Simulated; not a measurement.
Space group C2/m (No. 12). a = 11.563 Å, b = 4.179 Å, c = 9.313 Å, α = 90.00°, β = 125.75°, γ = 90.00°
```csv
atom,site,symmetry,x,y,z
Te,4i,m,0.0743,0.5000,0.4231
Te,4i,m,0.3106,0.0000,0.8702
As,4i,m,0.0699,0.0000,0.8464
```

Equation of state of this Te2As structure (not necessarily the ground state), with shape and atoms relaxed at each volume where symmetry leaves them free. It has no gap at any of these volumes. Computed with an electronic-structure code, DFT PBE, scalar-relativistic, plane waves, PAW.

Cutoff 420 eV; k points 8×8×4 on the computed 6-atom cell (Γ-centred); Gaussian smearing, width 0.10 eV; no spin polarisation.

| V (Å³/atom) | E − E(largest V) (meV/atom) | P (GPa) |
| --- | --- | --- |
| 26.782 | 27.09 | 4.08 |
| 27.695 | 8.04 | 2.66 |
| 28.609 | -3.62 | 1.54 |
| 29.522 | -9.76 | 0.67 |
| 30.435 | -11.55 | 0.00 |
| 31.348 | -10.24 | -0.47 |
| 32.261 | -6.78 | -0.79 |
| 33.478 | 0.00 | -1.01 |

Q: Fit a third-order Birch–Murnaghan equation, E = E0 + (9V0B0/16)·[(x − 1)³B0' + (x − 1)²(6 − 4x)] with x = (V0/V)^(2/3), to E(V).

A: V0 = 30.47 Å³/atom, B0 = 18 GPa, B0' = 9.8. B0' is unusual or poorly fixed by this range.

Spin-orbit coupling is left out, which matters for the bands of heavy elements. The cell holds layers, chains or molecules and no dispersion correction was added, so their binding is poorly described.

The cell was found from a proposed guess, not taken from experiment.

Run times: of two of the runs behind this (PBE cell relaxation; inputs of 6 atoms), the shorter needed 3.1 min of wall time and the longer 5.5 min, on one thread of Intel Xeon at 2.7 GHz. Launch command: `dft run input.yaml --threads 1 --pin off --max-ram 2560MiB --backend cpu --events-out ev --progress --plain --runs-dir out`. The hosts were shared with other jobs. The program was a development build.
